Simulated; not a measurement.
## A defect in a wire: Au wire along [100], 4 atoms a period, Ti in place of one Au

Wanted: the relaxed defect and the transmission past it, beside the channels of the perfect wire.

Program: an electronic-structure code. Level of theory: DFT PBE, plane waves, PAW; relaxation of a wire's period, in the first sound run; inputs show where later runs differ. Results are calculated unless marked as measured.

### Step 1. The starting structure

The cell holds 4 atoms: 4 Au. Its edges and angles: a = 8.880 Å, b = 8.880 Å, c = 4.160 Å, α = 90.0°, β = 90.0°, γ = 90.0°. Vacuum lies along a and b. The structure's axis is c.

### Step 2. The relaxed wire

Band widths follow the bond lengths, so the wire is relaxed first. The atoms and the third cell vector are free; the box across stays fixed as vacuum. A Fermi-Dirac smearing is set since the result may be a metal. The pressure printed is a third of the stress's trace over the whole box, vacuum included; only the stress along the axis is relaxed.

input.yaml

```yaml
crystal:
  lattice:
    - [8.88, 0.0, 0.0]
    - [0.0, 8.88, 0.0]
    - [0.0, 0.0, 4.16]
  atoms:
    - { symbol: Au, position: [0.382882883, 0.382882883, 0.0] }
    - { symbol: Au, position: [0.617117117, 0.617117117, 0.0] }
    - { symbol: Au, position: [0.382882883, 0.617117117, 0.5] }
    - { symbol: Au, position: [0.617117117, 0.382882883, 0.5] }
kpoints:
  mp_grid: { grid: [1, 1, 20] }
scf:
  occupations: { method: fermi_dirac, width: 0.05 }
hamiltonian:
  xc: pbe
relax:
  cell: { fix: [a, b, alpha, beta, gamma] }
  max_steps: 60
```

Started as:

```
> dft run input.yaml --threads 4 --pin off --max-ram 16384MiB --backend cpu --events-out ev --progress --plain --runs-dir out
```

Numbers of over 12 decimals in the logs are rounded to 6 here.

The program printed:

```text
Engine: dft, aarch64-unknown-linux-gnu
Pseudopotentials: kind: paw
Pseudopotential: Au, paw, valence charge 19, recommended cutoff 420 eV (normal), Au.paw
Functional definition: PBE
  parameter kappa = 0.804
  parameter beta = 0.066725
  exchange = pbe_x(kappa = kappa, mu = beta*pi^2/3)
  correlation = pbe_c(beta = beta)
Crystal: 4 atoms, lattice volume = 328.034 Å³
Basis set: ecut = 420 eV, 6381 PW (Γ), exchange–correlation on 120×120×60 points (8 copies of the dense FFT grid, shifted against one another)
Bands: 46, of which v1, the nominal top of the filled ones, is band 38 counted from 1 (37 counted from 0)
Symmetry: 16 space group operations
Space group: P42/mcm (ITA 132), of the structure as read, at distance tolerance 6.9e-5 Å
k-points: 11 of 20
Non-local potential: Au, projectors of the file, l = 0: 3, l = 1: 2, l = 2: 2, l = 3: 1
PAW form: soft (Blöchl's): semilocal exchange-correlation on the pseudo side does not see the compensation charge
PAW one-centre angular grid: Au, 590 points (default); XC on 64 Gauss nodes
Initial density: superposition of atomic densities (neutral atoms: chi_scale 0, normalization atom), corrected by the library's trained network
Initial wavefunctions: pseudopotential atomic-orbital guess
Functional: x = pbe(κ = 0.804, μ = 0.219515), c = pbe(β = 0.066725)
SCF iter   1: F=—  HF=-52592.458095 eV  |F-HF|=—  |Δ(HF+E_count)|=         —  Δρ=3.18e-3  dr2=7.73e-2  ethr=1.77e-3  ⟨swp⟩=6.4  Hψ=2034  notcnv=0  defer=1
preconditioner: auto → LDOS  [metal: Δε(μ)=0.098 eV  Ē_g=6.222 eV  σ=0.050 eV  W_gap=0.44  n_scr=54 (ndim 8)  ℏωp=13.6 eV  f_vac=0.621  D(μ)=2.95/eV (n_scr^D=8)  β→1.0]
SCF iter   2: F=—  HF=-52592.463702 eV  |F-HF|=—  |Δ(HF+E_count)|=   5.61e-3  Δρ=3.43e-3  dr2=7.25e-2  ethr=1.02e-4  ⟨swp⟩=3.6  Hψ=1193  notcnv=0  defer=19
SCF iter   3: F=—  HF=-52592.447248 eV  |F-HF|=—  |Δ(HF+E_count)|=   1.65e-2  Δρ=4.99e-4  dr2=8.95e-4  ethr=9.54e-5  ⟨swp⟩=2.0  Hψ=798  notcnv=0  defer=19
SCF iter   4: F=—  HF=-52592.447468 eV  |F-HF|=—  |Δ(HF+E_count)|=   2.20e-4  Δρ=1.72e-4  dr2=1.65e-4  ethr=1.18e-6  ⟨swp⟩=2.0  Hψ=774  notcnv=0  defer=19
SCF iter   5: F=—  HF=-52592.447463 eV  |F-HF|=—  |Δ(HF+E_count)|=   5.54e-6  Δρ=8.10e-5  dr2=2.50e-5  ethr=2.17e-7  ⟨swp⟩=2.0  Hψ=731  notcnv=0  defer=19
SCF iter   6: F=—  HF=-52592.447437 eV  |F-HF|=—  |Δ(HF+E_count)|=   2.51e-5  Δρ=2.28e-5  dr2=1.58e-6  ethr=3.29e-8  ⟨swp⟩=2.5  Hψ=856  notcnv=0  defer=19
SCF iter   7: F=-52592.447438 eV  HF=-52592.447438 eV  |F-HF|=4.27e-8  |Δ(HF+E_count)|=   5.97e-7  Δρ=3.52e-6  dr2=4.52e-8  ethr=1.32e-10  ⟨swp⟩=3.0  Hψ=2149  notcnv=0
SCF 1 converged in 7 iterations: F = -52592.447438 eV  dr2 = 4.52e-8
  greatest PAW one-centre occupation: 1.000 electrons in one spin orbital (limit 2), on the Au atom at site 3 (counted from 0), in its partial waves of l = 0
relax step   1: F+E_penalty+E_count = -52592.44743806 eV  Δ(F+E_penalty+E_count) = +0.000e0 eV  max|allowed force component| = 7.533e-1 eV/Å  Δτ_max = 0.0000 Å  P = -2.138 GPa  Ω = 328.034 Å³  fix = [a, b, alpha, beta, gamma]  reactions: a -1.449, b -1.449 GPa  (7 SCF iters, dr2 threshold 1.00e-7 eV, accepted)
Crystal: 4 atoms, lattice volume = 312.048 Å³
Basis set: ecut = 420 eV, 6101 PW (Γ), exchange–correlation on 120×120×60 points (8 copies of the dense FFT grid, shifted against one another)
Initial density: handed on by an earlier stage of this run
Initial wavefunctions: those handed on with the density
iter 1 solved again at ethr=1.46e-4 eV; its pass at ethr=3.10e-3 eV (dr2=1.11e-1 eV) is discarded
SCF iter   1: F=—  HF=-52592.768462 eV  |F-HF|=—  |Δ(HF+E_count)|=         —  Δρ=5.19e-3  dr2=1.11e-1  ethr=1.46e-4  ⟨swp⟩=2.2  Hψ=2527  notcnv=0
preconditioner: auto → LDOS  [insulator: Δε(μ)=0.165 eV  Ē_g=6.777 eV  σ=0.050 eV  W_gap=0.62  n_scr=54 (ndim 8)  ℏωp=13.9 eV  f_vac=0.638  D(μ)=2.28/eV (n_scr^D=8)  ε∞_Penn≈5.2  β→1.0]
SCF iter   2: F=—  HF=-52592.774283 eV  |F-HF|=—  |Δ(HF+E_count)|=   5.82e-3  Δρ=5.43e-3  dr2=1.34e-1  ethr=1.46e-4  ⟨swp⟩=3.4  Hψ=1189  notcnv=0
SCF iter   3: F=—  HF=-52592.742507 eV  |F-HF|=—  |Δ(HF+E_count)|=   3.18e-2  Δρ=8.01e-4  dr2=1.09e-3  ethr=1.46e-4  ⟨swp⟩=2.3  Hψ=855  notcnv=0  defer=12
SCF iter   4: F=—  HF=-52592.742530 eV  |F-HF|=—  |Δ(HF+E_count)|=   2.27e-5  Δρ=3.05e-4  dr2=4.20e-4  ethr=1.44e-6  ⟨swp⟩=2.0  Hψ=984  notcnv=0  defer=12
SCF iter   5: F=—  HF=-52592.742428 eV  |F-HF|=—  |Δ(HF+E_count)|=   1.02e-4  Δρ=8.44e-5  dr2=3.13e-5  ethr=5.53e-7  ⟨swp⟩=2.0  Hψ=737  notcnv=0  defer=12
SCF iter   6: F=—  HF=-52592.742540 eV  |F-HF|=—  |Δ(HF+E_count)|=   1.12e-4  Δρ=2.44e-5  dr2=1.79e-6  ethr=4.12e-8  ⟨swp⟩=2.0  Hψ=726  notcnv=0  defer=12
SCF iter   7: F=-52592.742540 eV  HF=-52592.742540 eV  |F-HF|=2.52e-8  |Δ(HF+E_count)|=   6.49e-8  Δρ=4.25e-6  dr2=1.94e-8  ethr=5.26e-10  ⟨swp⟩=5.0  Hψ=1754  notcnv=0
SCF 2 converged in 7 iterations: F = -52592.742540 eV  dr2 = 1.94e-8
relax step   2: F+E_penalty+E_count = -52592.74254003 eV  Δ(F+E_penalty+E_count) = -2.951e-1 eV  max|allowed force component| = 7.855e-1 eV/Å  Δτ_max = 0.1260 Å  P = +1.075 GPa  Ω = 312.048 Å³  energy of the carried Pulay correction = +1.163e-3 eV  fix = [a, b, alpha, beta, gamma]  reactions: a +1.620, b +1.620 GPa  (7 SCF iters, dr2 threshold 4.00e-7 eV, accepted)
Crystal: 4 atoms, lattice volume = 304.058 Å³
Basis set: ecut = 420 eV, 5949 PW (Γ), exchange–correlation on 120×120×60 points (8 copies of the dense FFT grid, shifted against one another)
iter 1 solved again at ethr=3.56e-5 eV; its pass at ethr=3.10e-3 eV (dr2=2.71e-2 eV) is discarded
SCF iter   1: F=—  HF=-52592.966199 eV  |F-HF|=—  |Δ(HF+E_count)|=         —  Δρ=2.68e-3  dr2=2.74e-2  ethr=3.56e-5  ⟨swp⟩=2.5  Hψ=2505  notcnv=0
preconditioner: auto → LDOS  [insulator: Δε(μ)=0.241 eV  Ē_g=6.782 eV  σ=0.050 eV  W_gap=0.72  n_scr=54 (ndim 8)  ℏωp=14.1 eV  f_vac=0.624  D(μ)=1.86/eV (n_scr^D=8)  ε∞_Penn≈5.3  β→1.0]
SCF iter   2: F=—  HF=-52592.977392 eV  |F-HF|=—  |Δ(HF+E_count)|=   1.12e-2  Δρ=2.79e-3  dr2=6.77e-2  ethr=3.56e-5  ⟨swp⟩=3.5  Hψ=1326  notcnv=0  recentre
SCF iter   3: F=—  HF=-52592.961145 eV  |F-HF|=—  |Δ(HF+E_count)|=   1.62e-2  Δρ=6.53e-4  dr2=1.21e-3  ethr=3.56e-5  ⟨swp⟩=2.6  Hψ=963  notcnv=0
SCF iter   4: F=—  HF=-52592.961067 eV  |F-HF|=—  |Δ(HF+E_count)|=   7.87e-5  Δρ=1.37e-4  dr2=5.91e-5  ethr=1.59e-6  ⟨swp⟩=2.0  Hψ=789  notcnv=0
SCF iter   5: F=—  HF=-52592.961054 eV  |F-HF|=—  |Δ(HF+E_count)|=   1.26e-5  Δρ=2.66e-5  dr2=2.17e-6  ethr=7.77e-8  ⟨swp⟩=2.2  Hψ=776  notcnv=0
[...]
relax step   5: F+E_penalty+E_count = -52593.35882536 eV  Δ(F+E_penalty+E_count) = -2.210e-1 eV  max|allowed force component| = 1.514e-1 eV/Å  Δτ_max = 0.0456 Å  P = -0.292 GPa  Ω = 272.344 Å³  energy of the carried Pulay correction = +4.321e-3 eV  fix = [a, b, alpha, beta, gamma]  reactions: a +0.506, b +0.506 GPa  (6 SCF iters, dr2 threshold 4.00e-7 eV, accepted)
relax step   6: F+E_penalty+E_count = -52593.63906716 eV  Δ(F+E_penalty+E_count) = -2.802e-1 eV  max|allowed force component| = 2.766e-1 eV/Å  Δτ_max = 0.0502 Å  P = -0.258 GPa  Ω = 256.311 Å³  energy of the carried Pulay correction = +5.719e-3 eV  fix = [a, b, alpha, beta, gamma]  reactions: a +0.925, b +0.925 GPa  (6 SCF iters, dr2 threshold 4.00e-7 eV, accepted)
relax step   7: F+E_penalty+E_count = -52594.00910631 eV  Δ(F+E_penalty+E_count) = -3.700e-1 eV  max|allowed force component| = 3.316e-1 eV/Å  Δτ_max = 0.0552 Å  P = -0.053 GPa  Ω = 239.910 Å³  energy of the carried Pulay correction = +7.231e-3 eV  fix = [a, b, alpha, beta, gamma]  reactions: a +1.190, b +1.190 GPa  (6 SCF iters, dr2 threshold 4.00e-7 eV, accepted)
relax step   8: F+E_penalty+E_count = -52594.36198940 eV  Δ(F+E_penalty+E_count) = -3.529e-1 eV  max|allowed force component| = 3.959e-1 eV/Å  Δτ_max = 0.0610 Å  P = +0.528 GPa  Ω = 223.737 Å³  energy of the carried Pulay correction = +8.809e-3 eV  fix = [a, b, alpha, beta, gamma]  reactions: a +1.569, b +1.569 GPa  (6 SCF iters, dr2 threshold 4.00e-7 eV, accepted)
relax step   9: F+E_penalty+E_count = -52594.41234292 eV  Δ(F+E_penalty+E_count) = -5.035e-2 eV  max|allowed force component| = 9.832e-2 eV/Å  Δτ_max = 0.0909 Å  P = +1.942 GPa  Ω = 208.061 Å³  energy of the carried Pulay correction = +1.043e-2 eV  fix = [a, b, alpha, beta, gamma]  reactions: a +0.625, b +0.625 GPa  (6 SCF iters, dr2 threshold 4.00e-7 eV, accepted)
relax step  10: F+E_penalty+E_count = -52594.48771320 eV  Δ(F+E_penalty+E_count) = -7.537e-2 eV  max|allowed force component| = 1.345e-1 eV/Å  Δτ_max = 0.0023 Å  P = -0.642 GPa  Ω = 217.432 Å³  energy of the carried Pulay correction = +9.450e-3 eV  fix = [a, b, alpha, beta, gamma]  reactions: a -0.263, b -0.263 GPa  (6 SCF iters, dr2 threshold 4.00e-7 eV, accepted)
relax step  11: F+E_penalty+E_count = -52594.50292495 eV  Δ(F+E_penalty+E_count) = -1.521e-2 eV  max|allowed force component| = 6.354e-3 eV/Å  Δτ_max = 0.0127 Å  P = +0.109 GPa  Ω = 215.358 Å³  energy of the carried Pulay correction = +9.664e-3 eV  fix = [a, b, alpha, beta, gamma]  reactions: a +0.213, b +0.213 GPa  (5 SCF iters, dr2 threshold 4.00e-7 eV, accepted)
relax step  12: F+E_penalty+E_count = -52594.50299919 eV  Δ(F+E_penalty+E_count) = -7.424e-5 eV  max|allowed force component| = 2.179e-3 eV/Å  Δτ_max = 0.0007 Å  P = +0.165 GPa  Ω = 215.189 Å³  energy of the carried Pulay correction = +9.681e-3 eV  fix = [a, b, alpha, beta, gamma]  reactions: a +0.244, b +0.244 GPa  (5 SCF iters, dr2 threshold 2.44e-8 eV, accepted)
Basis set: ecut = 420 eV, 4209 PW (Γ), exchange–correlation on 120×120×40 points (8 copies of the dense FFT grid, shifted against one another)
Initial wavefunctions: pseudopotential atomic-orbital guess (no wavefunctions were taken with the density)
iter 1 solved again at ethr=4.00e-7 eV; its pass at ethr=3.10e-3 eV (dr2=3.04e-4 eV) is discarded
SCF iter   1: F=—  HF=-52594.499057 eV  |F-HF|=—  |Δ(HF+E_count)|=         —  Δρ=2.69e-4  dr2=2.09e-5  ethr=4.00e-7  ⟨swp⟩=3.2  Hψ=3388  notcnv=0
preconditioner: auto → LDOS  [insulator: Δε(μ)=0.399 eV  Ē_g=7.586 eV  σ=0.050 eV  W_gap=0.75  n_scr=36 (ndim 8)  ℏωp=16.8 eV  f_vac=0.549  D(μ)=1.51/eV (n_scr^D=8)  ε∞_Penn≈5.9  β→1.0]
SCF iter   2: F=—  HF=-52594.499154 eV  |F-HF|=—  |Δ(HF+E_count)|=   9.67e-5  Δρ=5.28e-5  dr2=3.66e-6  ethr=2.74e-8  ⟨swp⟩=2.0  Hψ=967  notcnv=0
SCF iter   3: F=—  HF=-52594.498997 eV  |F-HF|=—  |Δ(HF+E_count)|=   1.57e-4  Δρ=3.03e-5  dr2=1.95e-6  ethr=4.82e-9  ⟨swp⟩=2.0  Hψ=925  notcnv=0
SCF iter   4: F=—  HF=-52594.498997 eV  |F-HF|=—  |Δ(HF+E_count)|=   5.21e-7  Δρ=9.29e-6  dr2=1.84e-7  ethr=2.57e-9  ⟨swp⟩=2.4  Hψ=786  notcnv=0
SCF iter   5: F=—  HF=-52594.498997 eV  |F-HF|=—  |Δ(HF+E_count)|=   4.54e-8  Δρ=2.38e-6  dr2=3.21e-8  ethr=2.42e-10  ⟨swp⟩=2.2  Hψ=821  notcnv=0
SCF iter   6: F=—  HF=-52594.498997 eV  |F-HF|=—  |Δ(HF+E_count)|=   7.90e-9  Δρ=3.45e-7  dr2=2.67e-10  ethr=4.23e-11  ⟨swp⟩=2.0  Hψ=746  notcnv=0
SCF iter   7: F=-52594.498997 eV  HF=-52594.498997 eV  |F-HF|=1.46e-11  |Δ(HF+E_count)|=  7.28e-11  Δρ=6.41e-8  dr2=6.05e-12  ethr=1.00e-12  ⟨swp⟩=5.4  Hψ=2011  notcnv=0
SCF 13 converged in 7 iterations: F = -52594.498997 eV  dr2 = 6.05e-12
relax step  13: F+E_penalty+E_count = -52594.49899674 eV  Δ(F+E_penalty+E_count) = +4.002e-3 eV  max|allowed force component| = 2.581e-3 eV/Å  Δτ_max = 0.0000 Å  P = +0.161 GPa  Ω = 215.189 Å³  fix = [a, b, alpha, beta, gamma]  reactions: a +0.242, b +0.242 GPa  stress off target by 8.46e-4 GPa on what of the cell is left free  SCF on the basis re-selected at this cell (its energy is not comparable with the rows above)  (7 SCF iters)
basis re-selected at this cell: Δ(F+E_penalty+E_count) = +4.002e-3 eV, ΔP = -0.005 GPa vs the last step (what re-selecting the basis moved, of the pressure what is left beyond the Pulay correction that the steps carried, after the strain that the cell walked since its last selection, with what the two solves' SCF thresholds leave and, on support functions, any second-order correction that the steps lacked; it is no measure of the basis error at this ecutwfc). The dense FFT grid was sized anew with the basis: this SCF ran on 60×60×20 points, the steps before it on 60×60×30, so part of this shift can come from that change (see relax.cell in the input reference). [rest of the remark cut]
SCF converged after 7 iterations
Free energy (F): -52594.498997 eV
Harris-Foulkes:  -52594.498997 eV  (|F-HF|=1.46e-11)
Internal energy: -52594.487554 eV  (E = F + TS)
E sigma→0 (E₀):  -52594.493276 eV
Entropy (-TS):   -0.011442 eV (-2.861 meV/atom)
Fermi energy:    2.929884 eV
--- Per-component energies (eV) ---
  E_band       = -2095.870692
  E_kinetic    = 2420.418563
  E_local      = -25298.785643  (includes V_loc(G=0)·N_el)
  E_nonlocal   = 298.836573
  E_hartree    = 11514.626420
  E_xc         = -907.571557
  E_vxc        = -1094.240045  (∫ρ·V_xc dr)
  E_paw        = -38829.479726  (= ΣΔE_a)
  E_vpaw       = -1451.358861  (= ΣTr[D̂ρ^β])
  E_aug_tail   = 0.005708  (compensation charges beyond the density's cutoff)
  E_ewald      = -1792.537893
  E_smearing   = -0.011442  (= −TS)
  E_closure    = 0.000000  (closes the sum)
  Σ components = -52594.498997   (vs F -52594.498997, Δ=0.00e0)
--- Forces (eV/Å), atoms counted from 1 ---
  atom   1  Au    -0.00258062    -0.00258062     0.00000000
  atom   2  Au     0.00258062     0.00258062     0.00000000
  atom   3  Au    -0.00258062     0.00258062     0.00000000
  atom   4  Au     0.00258062    -0.00258062     0.00000000
  max |Σ_I F_I| component: 4.34e-19 eV/Å
--- Stress (GPa, compression-positive) ---
        0.241564       0.000000       0.000000
        0.000000       0.241564       0.000000
        0.000000       0.000000      -0.000846
  P = ⅓ Tr σ = 0.1608 GPa (1.608 kbar)
--- Relaxed structure (12 steps of the walk, 12 accepted, 1 SCFs on fresh bases) ---
  F+E_penalty+E_count = -52594.49899674 eV   max|allowed force component| = 2.581e-3 eV/Å   (the final SCF, on the basis selected at the relaxed cell)
  cell:  # Å, volume = 215.1889 Å³
    - [8.88, 0.0, 0.0]
    - [0.0, 8.88, 0.0]
    - [0.0, 0.0, 2.728940]
  atoms:
    - { symbol: Au, position: [0.359563, 0.359563, 0.0] }
    - { symbol: Au, position: [0.640437, 0.640437, 0.0] }
    - { symbol: Au, position: [0.359563, 0.640437, 0.5] }
    - { symbol: Au, position: [0.640437, 0.359563, 0.5] }
```

Elapsed: 20 s, on 4 threads of Arm Neoverse V2, shared host; peak memory 0.67 GiB.

The steps of the relaxation:

| step | energy less that of the first step (eV) | largest force component (eV/Å) | pressure (GPa) | volume (Å³) |
| --- | --- | --- | --- | --- |
| 1 | 0.0000 | 0.7533 | -2.14 | 328.03 |
| 2 | -0.2951 | 0.7855 | 1.07 | 312.05 |
| 3 | -0.5136 | 0.0034 | -0.48 | 304.06 |
| 4 | -0.6904 | 0.0825 | -0.42 | 288.32 |
| 5 | -0.9114 | 0.1514 | -0.29 | 272.34 |
| 6 | -1.1916 | 0.2766 | -0.26 | 256.31 |
| 7 | -1.5617 | 0.3316 | -0.05 | 239.91 |
| 8 | -1.9146 | 0.3959 | 0.53 | 223.74 |
| 9 | -1.9649 | 0.0983 | 1.94 | 208.06 |
| 10 | -2.0403 | 0.1345 | -0.64 | 217.43 |
| 11 | -2.0555 | 0.0064 | 0.11 | 215.36 |
| 12 | -2.0556 | 0.0022 | 0.17 | 215.19 |
| 13* | -2.0516 | 0.0026 | 0.16 | 215.19 |

Relaxation steps marked * repeat the geometry before them on a plane-wave basis chosen anew for their cell, so energy and pressure can jump there.

The run keeps the 16 symmetry operations that it works with, so distortions that break them were not tested.

| cell as run | before | after | change |
| --- | --- | --- | --- |
| c (Å) | 4.160 | 2.729 | -34.4 % |

The atoms that moved most (Å, along periodic axes as changes of fractional coordinates times the final cell, across vacuum about the mean position):

| atom | dx | dy | dz | length |
| --- | --- | --- | --- | --- |
| Au1 | -0.207 | -0.207 | 0.000 | 0.293 |
| Au2 | 0.207 | 0.207 | 0.000 | 0.293 |
| Au3 | -0.207 | 0.207 | 0.000 | 0.293 |
| Au4 | 0.207 | -0.207 | 0.000 | 0.293 |

The relaxed structure:

```cif
data_structure
_symmetry_space_group_name_H-M 'P 1'
_symmetry_Int_Tables_number 1
_cell_length_a 8.8800
_cell_length_b 8.8800
_cell_length_c 2.7289
_cell_angle_alpha 90.000
_cell_angle_beta 90.000
_cell_angle_gamma 90.000
_cell_volume 215.19
loop_
_atom_site_label
_atom_site_type_symbol
_atom_site_fract_x
_atom_site_fract_y
_atom_site_fract_z
_atom_site_occupancy
Au1 Au 0.35956 0.35956 0.00000 1
Au2 Au 0.64044 0.64044 0.00000 1
Au3 Au 0.35956 0.64044 0.50000 1
Au4 Au 0.64044 0.35956 0.50000 1
```

This step gave:

```yaml
energy_at_zero_smearing: -52594.4933 eV
cell_length_along_the_wire: 2.729 Å
```

The cell's length comes to 2.729 Å with spin left out. That is -34 % against the start, more than a small adjustment. 6 contacts a cell pass between under 1.1 and over 1.27 times the sum of covalent radii, so the wire has rearranged from the shape that names it.

(Part 1 of 4 ends here.)

[Logs are printed without paths, hosts, clocks, repeated set-up lines and the standing remarks that a program may print on its own settings, such as how far it seeks lower states.]

[Hosts, paths, dates, database ids (printed as entryN), source tags and the programs' standing remarks are cut or masked in the printed files.]
